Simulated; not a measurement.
# SiNiAg, a cell with some sites substituted

```
CELL_PARAMETERS angstrom
6.22719 0.01016 -0.00236
0.00645 3.95198 0.00092
-0.00279 0.00170 7.33240
ATOMIC_POSITIONS crystal
Ag 0.01800 0.25344 0.17422
Ag 0.49239 0.78300 0.66890
Ag 0.50574 0.28982 0.31409
Ag 0.98600 0.75674 0.81910
Ni 0.12716 0.21262 0.53490
Ni 0.37456 0.71731 0.05273
Ni 0.63250 0.23985 0.94845
Ni 0.87076 0.75432 0.42836
Si 0.73974 0.25334 0.61237
Si 0.76648 0.72879 0.12285
Si 0.25176 0.26873 0.89563
Si 0.26154 0.75000 0.38764
```

The numbers come from plane-wave PAW DFT: r2SCAN, no spin polarisation, 500 eV, 3×5×3 (shifted by 0.5, 0.5, 0 steps) k points, fermi-dirac occupations (width 0.1 eV). Nothing was relaxed.

- At the Fermi level: It is a metal, with about 6.3 states/eV a cell as the mean within 0.25 eV of the Fermi level, mostly Ni d (42 %) and Si p (32 %).
- Stress: The pressure is -7.7 GPa (compression positive), so with the atoms held at these fractions the cell would first shrink; the forces are large, so a full relaxation may end otherwise. The principal stresses -10.2, -6.9, -6.0 GPa differ, so its shape would change too.
- Formation energy: 0.10 eV an atom against the elements' usual phases (free molecules for gases, crystals otherwise, with no correction for O₂ or N₂), so at this geometry it isn't bound against them. Relaxing would lower it.
- Forces: The largest is on Si10: 1.95 eV/Å, components (-1.84, 0.55, -0.38). It makes 116° with the line to a nearest neighbour, Ni8 at 2.33 Å.
- Charges: Bader charges in e: Si +0.11 to +0.25, Ni -0.18 to -0.12, Ag -0.05 to +0.03. In the mean Si gives up most and Ni takes most.

Origin: a cell with some sites substituted, so it need not be a known compound. Caveats: no spin polarisation, so a magnetic state may lie lower; the k mesh is coarse if the cell is a metal; atoms or cell far from equilibrium.

The run behind this (12 atoms in its input) needed 4 min on 2 threads (processor not recorded). The program was a development build.
